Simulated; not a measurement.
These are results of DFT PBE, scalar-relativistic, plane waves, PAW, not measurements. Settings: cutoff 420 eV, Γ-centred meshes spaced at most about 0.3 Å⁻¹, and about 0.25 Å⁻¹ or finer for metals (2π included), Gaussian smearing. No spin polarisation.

These are static total energies at zero pressure.

Two forms of SiGeTe2S2 were relaxed alike.

A.

```
CELL_PARAMETERS angstrom
3.42979 0.00000 0.00000
0.00000 3.42979 0.00000
0.00000 0.00000 13.47747
ATOMIC_POSITIONS crystal
Si 0.50000 0.50000 0.00000
Ge 0.00000 0.00000 0.00000
Te 0.00000 0.00000 0.21259
Te 0.00000 0.00000 0.78741
S 0.50000 0.00000 0.50000
S 0.00000 0.50000 0.50000
```

B.

```
CELL_PARAMETERS angstrom
4.96021 0.00000 0.00000
0.00000 4.96021 0.00000
0.00000 0.00000 8.65144
ATOMIC_POSITIONS crystal
Si 0.50000 0.50000 0.50000
Ge 0.00000 0.00000 0.50000
Te 0.00000 0.00000 0.84489
Te 0.00000 0.00000 0.15510
S 0.00000 0.50000 0.50000
S 0.50000 0.00000 0.50000
```

Question: Which is lower in energy, and by how much?

Answer: B is lower, by 89 meV/atom. A has space group P4/mmm (No. 123), 26.4 Å³/atom and no gap on its mesh; B has space group P4/mmm (No. 123), 35.5 Å³/atom and no gap. The shortest distance is 2.43 Å (Si–Ge and S–S) in A and 2.48 Å (Ge–S and Si–S) in B. B holds Te–Te pairs (shortest 2.68 Å); in A the shortest Te–Te distance is 3.43 Å. Even the lower one lies +0.40 eV/atom against the reference forms of the elements (uncorrected), so neither is stable at this level. In A, Si has 4 Ge at 2.43 Å; around Ge lie 4 Si at 2.43 Å and 2 Te at 2.87 Å; Te is surrounded by 1 Ge at 2.87 Å; S is surrounded by 4 S at 2.43 Å. In B, Si has 4 S at 2.48 Å; Ge has 4 S at 2.48 Å and 2 Te at 2.98 Å; around Te lie 1 Te at 2.68 Å and 1 Ge at 2.98 Å; around S lie 2 Ge at 2.48 Å and 2 Si at 2.48 Å. Both come from invented guesses. The lowest form computed isn't among them: it has space group I4/mmm (No. 139), 23.2 Å³/atom and lies 0.36 eV/atom below the best shown.

No dispersion correction is applied, so the spacing and binding between layers, chains or molecules are poorly described (P4/mmm at 26.4 Å³/atom), and this can change margins and order among such cells. Spin–orbit coupling, which can matter for Te, is left out. Cells relaxed within their symmetry can be saddle points. Some structure types and database cells were kept out of the candidates from the start, so a known form may be missing.
